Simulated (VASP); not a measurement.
Write the native input for VASP 6.6.1 that does the following.

```yaml
Task: relaxation of the atoms
Functional: LDA
Potentials_or_basis: VASP PAW LDA potentials, release 64 (Si)
Cutoff: 300 eV
k_mesh: 2 × 2 × 2
Occupations: fermi-dirac, width 0.05 eV
Spin: no spin polarisation
Further_INCAR_settings: ALGO = Normal; EDIFF = 1e-06; IBRION = 2; EDIFFG = -0.01; NSW = 60
```

The structure of Si (a cell with a defect) lies in POSCAR:

```
Si
1.0
   10.8060000000      0.0000000000      0.0000000000
    0.0000000000     10.8060000000      0.0000000000
    0.0000000000      0.0000000000     10.8060000000
Si
63
Direct
    0.7500000000      0.2500000000      0.0000000000
    0.7500000000      0.0000000000      0.2500000000
    0.0000000000      0.0000000000      0.0000000000
    0.2500000000      0.2500000000      0.0000000000
    0.5000000000      0.5000000000      0.0000000000
    0.7500000000      0.7500000000      0.0000000000
    0.2500000000      0.0000000000      0.2500000000
    0.5000000000      0.2500000000      0.2500000000
    0.7500000000      0.5000000000      0.2500000000
    0.5000000000      0.0000000000      0.5000000000
    0.7500000000      0.2500000000      0.5000000000
    0.7500000000      0.0000000000      0.7500000000
    0.0000000000      0.5000000000      0.0000000000
    0.2500000000      0.7500000000      0.0000000000
    0.0000000000      0.2500000000      0.2500000000
    0.2500000000      0.5000000000      0.2500000000
    0.5000000000      0.7500000000      0.2500000000
    0.0000000000      0.0000000000      0.5000000000
    0.2500000000      0.2500000000      0.5000000000
    0.5000000000      0.5000000000      0.5000000000
    0.7500000000      0.7500000000      0.5000000000
    0.2500000000      0.0000000000      0.7500000000
    0.5000000000      0.2500000000      0.7500000000
    0.7500000000      0.5000000000      0.7500000000
    0.0000000000      0.7500000000      0.2500000000
    0.0000000000      0.5000000000      0.5000000000
    0.2500000000      0.7500000000      0.5000000000
    0.0000000000      0.2500000000      0.7500000000
    0.2500000000      0.5000000000      0.7500000000
    0.5000000000      0.7500000000      0.7500000000
    0.0000000000      0.7500000000      0.7500000000
    0.6250000000      0.1250000000      0.1250000000
    0.8750000000      0.3750000000      0.1250000000
    0.8750000000      0.1250000000      0.3750000000
    0.1250000000      0.1250000000      0.1250000000
    0.3750000000      0.3750000000      0.1250000000
    0.6250000000      0.6250000000      0.1250000000
    0.8750000000      0.8750000000      0.1250000000
    0.3750000000      0.1250000000      0.3750000000
    0.6250000000      0.3750000000      0.3750000000
    0.8750000000      0.6250000000      0.3750000000
    0.6250000000      0.1250000000      0.6250000000
    0.8750000000      0.3750000000      0.6250000000
    0.8750000000      0.1250000000      0.8750000000
    0.1250000000      0.6250000000      0.1250000000
    0.3750000000      0.8750000000      0.1250000000
    0.1250000000      0.3750000000      0.3750000000
    0.3750000000      0.6250000000      0.3750000000
    0.6250000000      0.8750000000      0.3750000000
    0.1250000000      0.1250000000      0.6250000000
    0.3750000000      0.3750000000      0.6250000000
    0.6250000000      0.6250000000      0.6250000000
    0.8750000000      0.8750000000      0.6250000000
    0.3750000000      0.1250000000      0.8750000000
    0.6250000000      0.3750000000      0.8750000000
    0.8750000000      0.6250000000      0.8750000000
    0.1250000000      0.8750000000      0.3750000000
    0.1250000000      0.6250000000      0.6250000000
    0.3750000000      0.8750000000      0.6250000000
    0.1250000000      0.3750000000      0.8750000000
    0.3750000000      0.6250000000      0.8750000000
    0.5625000000      0.9375000000      0.9375000000
    0.1250000000      0.8750000000      0.8750000000
```

The cell was built by a generator and needn't be a form met in nature.

These files were run (other wordings do the same):

INCAR

```
SYSTEM = Si
PREC = Accurate
ENCUT = 300
EDIFF = 1E-6
ISMEAR = -1
SIGMA = 0.05
LREAL = .FALSE.
LASPH = .TRUE.
NELM = 100
ALGO = Normal
ISIF = 2
LWAVE = .FALSE.
LCHARG = .FALSE.
IBRION = 2
NSW = 60
EDIFFG = -0.01
```

KPOINTS

```
Automatic mesh
0
G
  2 2 2
  0 0 0
```

Potentials or basis: VASP PAW LDA potentials, release 64 (Si).

Launch:

```sh
$ cat potpaw_LDA.64/Si/POTCAR > POTCAR
$ mpirun -np 1 vasp_std > vasp.out
```

It gave:

```yaml
Energy_gained_by_relaxing: 15.0 meV/atom
Ionic_steps: 16
Pressure_after_relaxing: -2.1 GPa
Largest_force_after_relaxing: 0.008 eV/Å
Band_gap_on_the_k_mesh: none (metal or under the smearing width)
```

Caveat: the cutoff is under 1.25 times the usual one of these potentials, so pressure, stress and relaxed cells hold a basis-set (Pulay) error.

It took 67 min on 1 thread of Intel(R) Xeon(R) 6975P-C (Granite Rapids), with other jobs on the host, peak memory 0.58 GiB.
